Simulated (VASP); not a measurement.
Wanted: the native input for a VASP 6.6.1 run.

```
Task                   : relaxation of cell and atoms
Functional             : PBEsol
Potentials or basis    : VASP PAW PBE potentials, release 64 (Ca_sv, Ti_sv, O)
Cutoff                 : 700 eV
k mesh                 : 8 × 8 × 8
Occupations            : gaussian, width 0.02 eV
Spin                   : no spin polarisation
Further INCAR settings : ALGO = Normal; EDIFF = 1e-07; IBRION = 2; EDIFFG = -0.005; NSW = 40; ISIF = 3
```

The structure of CaTiO3 lies in POSCAR:

```
CaTiO3
1.0
    3.8600000000      0.0000000000      0.0000000000
    0.0000000000      3.8600000000      0.0000000000
    0.0000000000      0.0000000000      3.8600000000
Ca Ti O
1 1 3
Direct
    0.0000000000      0.0000000000      0.0000000000
    0.5000000000      0.5000000000      0.5000000000
    0.5000000000      0.5000000000      0.0000000000
    0.0000000000      0.5000000000      0.5000000000
    0.5000000000      0.0000000000      0.5000000000
```

The cell was built by a generator and needn't be a form met in nature.

One way to write it, as run:

INCAR

```
SYSTEM = CaTiO3
PREC     = Accurate       ! precision mode
ENCUT    = 700            ! plane-wave cutoff, eV
EDIFF    = 1E-7           ! SCF threshold, eV
ISMEAR   = 0              ! smearing method
SIGMA    = 0.02           ! smearing width, eV
LREAL    = .FALSE.        ! projectors in reciprocal space
LASPH    = .TRUE.         ! aspherical terms in the spheres
NELM     = 120            ! most SCF steps
ALGO     = Normal         ! electronic algorithm
ISIF     = 3              ! what is computed and relaxed
LWAVE    = .FALSE.        ! write WAVECAR
LCHARG   = .FALSE.        ! write CHGCAR
GGA      = PS             ! functional
IBRION   = 2              ! ionic algorithm
NSW      = 40             ! ionic steps
EDIFFG   = -0.005         ! ionic threshold
KPAR     = 2
```

KPOINTS

```
regular mesh
0
G
  8 8 8
  0 0 0
```

Potentials or basis: VASP PAW PBE potentials, release 64 (Ca_sv, Ti_sv, O).

Launch:

```sh
$ cat potpaw_PBE.64/Ca_sv/POTCAR potpaw_PBE.64/Ti_sv/POTCAR potpaw_PBE.64/O/POTCAR > POTCAR
$ mpirun -np 2 vasp_std > vasp.out
```

Results of the run:

The relaxed volume is 11.35 Å³/atom. The relaxed cell is a = 3.843 Å, b = 3.843 Å, c = 3.843 Å, α = 90.00°, β = 90.00°, γ = 90.00°, the space group after relaxing (to 0.05 Å) is Pm-3m (No. 221) and the energy gained by relaxing is 1.2 meV/atom. The ionic steps are 3. The pressure after relaxing is 0.0 GPa and the band gap on the k mesh is 1.86 eV, indirect (least direct gap 2.31 eV).

Caveat: the PAW data sets were made with another functional, which shifts forces and pressure a little.

Wall time 80 s on 2 MPI ranks on Intel(R) Xeon(R) Platinum 8375C CPU @ 2.90GHz (Ice Lake), on a shared host, peak memory 0.26 GiB a rank.
